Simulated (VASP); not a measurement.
# GaN in VASP: further runs, part 2 of 2

VASP 6.6.1. The steps go on from the part before.

## (4) Single point, PBE+D3(BJ)

This run uses another cell than the first one, of 130.07 Å³/atom, 1.043 times its volume.

Contents of INCAR:

```
SYSTEM = GaN
PREC = Accurate
ENCUT = 520
EDIFF = 1E-6
ISMEAR = 0
SIGMA = 0.1
LREAL = .False.
LASPH = .True.
NELM = 80
ALGO = Normal
ISIF = 2
LWAVE = .False.
LCHARG = .True.
LDIPOL = .True.
IDIPOL = 3
DIPOL = 0.5 0.5 0.500
GGA = PE
IVDW = 12
LELF = .True.
LVHAR = .True.
LVACPOTAV = .True.
NBANDS = 16
```

Contents of KPOINTS:

```
Automatic mesh
0
Gamma
  9 9 1
  0 0 0
```

Contents of POSCAR:

```
GaN
1.0
    3.2753186105      0.0000000000      0.0000000000
   -1.6376593052      2.8365091221      0.0000000000
    0.0000000000      0.0000000000     28.0000000000
Ga N
1 1
Direct
    0.3333333333      0.6666666667      0.5068928571
    0.6666666667      0.3333333333      0.4931071429
```

Potentials or basis: VASP PAW PBE potentials, release 64 (Ga_d, N).

Launch:

```console
$ cat potpaw_PBE.64/Ga_d/POTCAR potpaw_PBE.64/N/POTCAR > POTCAR
$ mpirun -np 1 vasp_std > vasp.out
```

OUTCAR:

```text
SYSTEM = GaN
   PREC = Accurate
   ENCUT = 520
   EDIFF = 1E-6
   ISMEAR = 0
   LREAL = .False.
   LASPH = .True.
   NELM = 80
   ISIF = 2
   GGA = PE
   IVDW = 12
 IVDW          = 12

 ion  position               nearest neighbor table
   1  0.333  0.667  0.507-   2 1.93   2 1.93   2 1.93
   2  0.667  0.333  0.493-   1 1.93   1 1.93   1 1.93

  LATTYP: Found a hexagonal cell.
 ALAT       =     3.2753186105
 C/A-ratio  =     8.5487866464

  Lattice vectors:

 A1 = (   3.2753186105,   0.0000000000,   0.0000000000)
 A2 = (  -1.6376593052,   2.8365091221,   0.0000000000)
 A3 = (   0.0000000000,   0.0000000000,  28.0000000000)

Analysis of symmetry for initial positions (statically):
=====================================================================
 Subroutine PRICEL returns:
 Original cell was already a primitive cell.

 Routine SETGRP: Setting up the symmetry group for a
 hexagonal supercell.

 Subroutine GETGRP returns: Found  6 space group operations
 (whereof  6 operations were pure point group operations)
 out of a pool of 24 trial point group operations.

The static configuration has the point symmetry C_3v.

Analysis of symmetry for dynamics (positions and initial velocities):
=====================================================================
 Subroutine PRICEL returns:
 Original cell was already a primitive cell.

 Routine SETGRP: Setting up the symmetry group for a
 hexagonal supercell.

 Subroutine GETGRP returns: Found  6 space group operations
 (whereof  6 operations were pure point group operations)
 out of a pool of 24 trial point group operations.

The dynamic configuration has the point symmetry C_3v.

 Subroutine INISYM returns: Found  6 space group operations
 (whereof  6 operations are pure point group operations),
 and found     1 'primitive' translations

----------------------------------------------------------------------------------------

                                     Primitive cell

  volume of cell :     260.1332

  direct lattice vectors                    reciprocal lattice vectors
     3.275318610  0.000000000  0.000000000     0.305313809  0.176273010  0.000000000
    -1.637659305  2.836509122  0.000000000     0.000000000  0.352546019  0.000000000
     0.000000000  0.000000000 28.000000000     0.000000000  0.000000000  0.035714286

  length of vectors
     3.275318610  3.275318610 28.000000000     0.352546019  0.352546019  0.035714286

  position of ions in fractional coordinates (direct lattice)
     0.333333333  0.666666667  0.506892857
     0.666666667  0.333333333  0.493107143

  ion indices of the primitive-cell ions
   primitive index   ion index
                 1           1
                 2           2

----------------------------------------------------------------------------------------

 KPOINTS: Automatic mesh

Automatic generation of k-mesh.
 Grid dimensions read from file:
 generate k-points for:    9    9    1

 Generating k-lattice:

  Cartesian coordinates                     Fractional coordinates (reciprocal lattice)
     0.033923757  0.019585890  0.000000000     0.111111111  0.000000000  0.000000000
     0.000000000  0.039171780  0.000000000     0.000000000  0.111111111  0.000000000
     0.000000000  0.000000000  0.035714286     0.000000000  0.000000000  1.000000000

  Length of vectors
     0.039171780  0.039171780  0.035714286

  Shift w.r.t. Gamma in fractional coordinates (k-lattice)
     0.000000000  0.000000000  0.000000000

 Subroutine IBZKPT returns following result:
 ===========================================

 Found     12 irreducible k-points:

 Following reciprocal coordinates:
            Coordinates               Weight
  0.000000  0.000000  0.000000      1.000000
  0.111111 -0.000000  0.000000      6.000000
  0.222222  0.000000  0.000000      6.000000
  0.333333 -0.000000  0.000000      6.000000
  0.444444  0.000000  0.000000      6.000000
  0.111111  0.111111  0.000000      6.000000
  0.222222  0.111111  0.000000     12.000000
  0.333333  0.111111  0.000000     12.000000
  0.444444  0.111111  0.000000      6.000000
  0.222222  0.222222  0.000000      6.000000
  0.333333  0.222222  0.000000     12.000000
  0.333333  0.333333  0.000000      2.000000
   k-points           NKPTS =     12   k-points in BZ     NKDIM =     12   number of bands    NBANDS=     16
   number of dos      NEDOS =    301   number of ions     NIONS =      2
   total plane-waves  NPLWV = 120960
   dimension x,y,z NGX =    24 NGY =   24 NGZ =  210
   dimension x,y,z NGXF=    48 NGYF=   48 NGZF=  420
   ions per type =               1   1
   NGX,Y,Z   is equivalent  to a cutoff of  12.18, 12.18, 12.47 a.u.
   NGXF,Y,Z  is equivalent  to a cutoff of  24.36, 24.36, 24.94 a.u.
 SYSTEM =  GaN
   PREC   = accura    normal or accurate (medium, high low for compatibility)
   ISTART =      0    job   : 0-new  1-cont  2-samecut
   ICHARG =      2    charge: 1-file 2-atom 10-const
   ISPIN  =      1    spin polarized calculation?
   LNONCOLLINEAR =      F non collinear calculations
   LSORBIT =      F    spin-orbit coupling
   LASPH  =      T    aspherical Exc in radial PAW
   ENCUT  =  520.0 eV  38.22 Ry    6.18 a.u.   6.09  6.09 52.06*2*pi/ulx,y,z
   NELM   =     80;   NELMIN=  2; NELMDL= -5     # of ELM steps
   EDIFF  = 0.1E-05   stopping-criterion for ELM
   LREAL  =      F    real-space projection
   EDIFFG = 0.1E-04   stopping-criterion for IOM
   NSW    =      0    number of steps for IOM
   IBRION =     -1    ionic relax: 0-MD 1-quasi-New 2-CG
   NFREE  =      0    steps in history (QN), initial steepest desc. (CG)
   ISIF   =      2    stress and relaxation
   ISYM   =      2    0-nonsym 1-usesym 2-fastsym
   POTIM  = 0.5000    time-step for ionic-motion
   TEBEG  =    0.0;   TEEND  =   0.0 temperature during run
   PSTRESS=    0.0 pullay stress
   NELECT =      18.0000    total number of electrons
   NUPDOWN=      -1.0000    fix difference up-down
   EMIN   =  10.00;   EMAX   =-10.00  energy-range for DOS
   EFERMI =   0.00;   METHOD = LEGACY
   ISMEAR =     0;   SIGMA  =   0.10  broadening in eV -4-tet -1-fermi 0-gaus
   EFERMI_NEDOS =   21; number of points for ismear=-14 and -15
   IALGO  =     38    algorithm
   IMIX   =      4    mixing-type and parameters
     AMIX     =   0.40;   BMIX     =  1.00
     AMIX_MAG =   1.60;   BMIX_MAG =  1.00
  volume/ion in A,a.u.               =     130.07       877.73
  Fermi-wavevector in a.u.,A,eV,Ry     =   0.672100  1.270084  6.145998  0.451718
  Thomas-Fermi vector in A             =   1.748118
   LORBIT       =      0    0 simple, 1 ext, 2 COOP (PROOUT), +10 PAW based schemes
   GGA     = PE    functional components
   LHFCALC =     F    Hartree Fock is set to
   AEXX    =    0.0000 exact exchange contribution
   IVDW    =    12    specifies the selected vdW correction
   LEPSILON=     F    determine dielectric tensor
   LRPA    =     F    only Hartree local field effects (RPA)
 non-spin polarized calculation
 Gauss-broadening in eV      SIGMA  =   0.10
  energy-cutoff  :      520.00
  volume of cell :      260.13
 maximum number of plane-waves:      7074
   NGX = 13   NGY = 13   NGZ =105

 number of electron      18.0000009 magnetization

 dipolmoment           0.000000      0.000000     -0.101419 electrons x Angstroem

 Free energy of the ion-electron system (eV)
  ---------------------------------------------------
  ext. energy  EPLUGINS =         0.00000000
  ---------------------------------------------------
  free energy    TOTEN  =       -11.12239179 eV

  energy without entropy =      -11.12239179  energy(sigma->0) =      -11.12239179

 E-fermi :  -4.1633     XC(G=0):  -1.5916

 val. band max:       -4.6542445039   @ k =   0.3333   0.3333   0.0000
 cond. band min:      -2.8818506273   @ k =   0.0000   0.0000   0.0000
 fundamental gap:      1.7723938765
 Fermi energy:        -4.1633437296

 k-point     1 :       0.0000    0.0000    0.0000
  band No.  band energies     occupation
      1     -19.3055      2.00000
      2     -17.9321      2.00000
      3     -17.9321      2.00000
      4     -17.7816      2.00000
      5     -17.7816      2.00000
      6     -17.1830      2.00000
[... 205 lines left out ...]
      3     -17.8822      2.00000
      4     -17.8445      2.00000
      5     -17.6880      2.00000
      6     -15.6067      2.00000
[... 8 lines left out ...]
     15       5.9849      0.00000
     16       6.1268      0.00000

------------------------ aborting loop because EDIFF is reached ----------------------------------------

 Edisp (eV)   -0.16856

 E8    (eV) :    -0.0716

  FORCE on cell =-STRESS in cart. coord.  units (eV):
  Direction    XX          YY          ZZ          XY          YZ          ZX
  --------------------------------------------------------------------------------------
  -------------------------------------------------------------------------------------
  Total      -2.41495    -2.41495    -0.61908    -0.00000     0.00000     0.00000
  in kB     -14.87384   -14.87384    -3.81293    -0.00000     0.00000     0.00000
  external pressure =      -11.19 kB  Pullay stress =        0.00 kB

 VOLUME and BASIS-vectors are now :
 -----------------------------------------------------------------------------
  energy-cutoff  :      520.00
  volume of cell :      260.13
      direct lattice vectors                 reciprocal lattice vectors
     3.275318610  0.000000000  0.000000000     0.305313809  0.176273010  0.000000000
    -1.637659305  2.836509122  0.000000000     0.000000000  0.352546019  0.000000000
     0.000000000  0.000000000 28.000000000     0.000000000  0.000000000  0.035714286

 POSITION                                       TOTAL-FORCE (eV/Angst)
 -----------------------------------------------------------------------------------
     -0.00000      1.89101     14.19300        -0.000000      0.000000     -1.582215
      1.63766      0.94550     13.80700         0.000000     -0.000000      1.582215
 -----------------------------------------------------------------------------------
    total drift:                               -0.000001     -0.000000      0.000314

  FREE ENERGIE OF THE ION-ELECTRON SYSTEM (eV)
  ---------------------------------------------------
  free  energy   TOTEN  =       -11.2909492126 eV

  energy  without entropy=      -11.2909492126  energy(sigma->0) =      -11.29094921

 vacuum level on the upper side and lower side of the slab        -0.066         1.910
```

OSZICAR:

```text
N       E                     dE             d eps       ncg     rms          rms(c)
DAV:   1     0.107006279923E+03    0.10701E+03   -0.74399E+03   440   0.867E+02
DAV:   2     0.545587372788E+01   -0.10155E+03   -0.93535E+02   504   0.194E+02
DAV:   3    -0.131662271076E+02   -0.18622E+02   -0.18394E+02   496   0.788E+01
[... 16 lines left out ...]
DAV:  20    -0.111223778883E+02   -0.21442E-04   -0.14145E-06   408   0.116E-02    0.206E-03
DAV:  21    -0.111223819430E+02   -0.40547E-05   -0.99314E-08   432   0.273E-03    0.168E-03
DAV:  22    -0.111223896336E+02   -0.76906E-05   -0.19958E-07   400   0.225E-03    0.779E-04
DAV:  23    -0.111223910697E+02   -0.14361E-05   -0.30348E-08   392   0.300E-03    0.348E-04
DAV:  24    -0.111223917854E+02   -0.71572E-06   -0.12334E-08   344   0.733E-04
   1 F= -.11290949E+02 E0= -.11290949E+02  d E =-.476636E-13
```

stdout:

```text
POSCAR found type information on POSCAR GaN
 POSCAR found :  2 types and       2 ions
 scaLAPACK will be used
 LDA part: xc-table for (Slater+PW92), standard interpolation
 POSCAR, INCAR and KPOINTS ok, starting setup
 FFT: planning ... GRIDC
 FFT: planning ... GRID_SOFT
 FFT: planning ... GRID
 WAVECAR not read
 entering main loop
 -----------------------------------------------------------------------------
|                                                                             |
|           W    W    AA    RRRRR   N    N  II  N    N   GGGG   !!!           |
|           W    W   A  A   R    R  NN   N  II  NN   N  G    G  !!!           |
|           W    W  A    A  R    R  N N  N  II  N N  N  G       !!!           |
|           W WW W  AAAAAA  RRRRR   N  N N  II  N  N N  G  GGG   !            |
|           WW  WW  A    A  R   R   N   NN  II  N   NN  G    G                |
|           W    W  A    A  R    R  N    N  II  N    N   GGGG   !!!           |
|                                                                             |
|     Did not find any points to average over, which means that no vacuum     |
|     field-free region was found. Please increase the size of  your cell     |
|     in the dimension of the dipole correction to obtain accurate            |
|     workfunction values.                                                    |
|                                                                             |
 -----------------------------------------------------------------------------
```

Wall time 1.8 min (1 thread of Intel Xeon Platinum 8488C (Sapphire Rapids), shared host); peak memory 0.34 GiB.

What came out:

```yaml
Free_energy: -11.2909 eV
Largest_force: 1.582 eV/Å
Band_gap_on_the_k_mesh: 1.77 eV, indirect (least direct gap 1.90 eV)
Dispersion_energy_per_atom: -0.084 eV
Ionisation_potential_of_the_upper_face: 4.59 eV
```

Forces in eV/Å, atoms in the order of the input:
```
Ga   0.000  0.000 -1.582
N    0.000  0.000  1.582
```

Levels at points of the mesh, in eV from the valence-band top:
```tsv
k point	band 5	band 6	band 7	band 8	band 9	band 10	band 11	band 12	band 13	band 14
(0.00, 0.00, 0.00)	-13.13	-12.53	-2.59	-0.13	-0.13	1.77	4.18	4.84	5.54	6.21
```

As with any semilocal functional, this PBE gap is likely too small.

## (5) Overview

```tsv
cell	smearing	gap on the mesh (eV)
the lower layer alone in the bilayer's cell	gaussian 0.05 eV	2.19
P-6m2, 124.67 Å³/atom	gaussian 0.1 eV	2.19
P3m1, 130.07 Å³/atom	gaussian 0.1 eV	1.77
```

Alike in all rows: task single point; level PBE+D3(BJ); potentials or basis VASP PAW PBE potentials, release 64 (Ga_d, N); no spin polarisation; k mesh 9 × 9 × 1; cutoff (eV) 520.

Absolute energies hang on the potentials; compare differences alone.
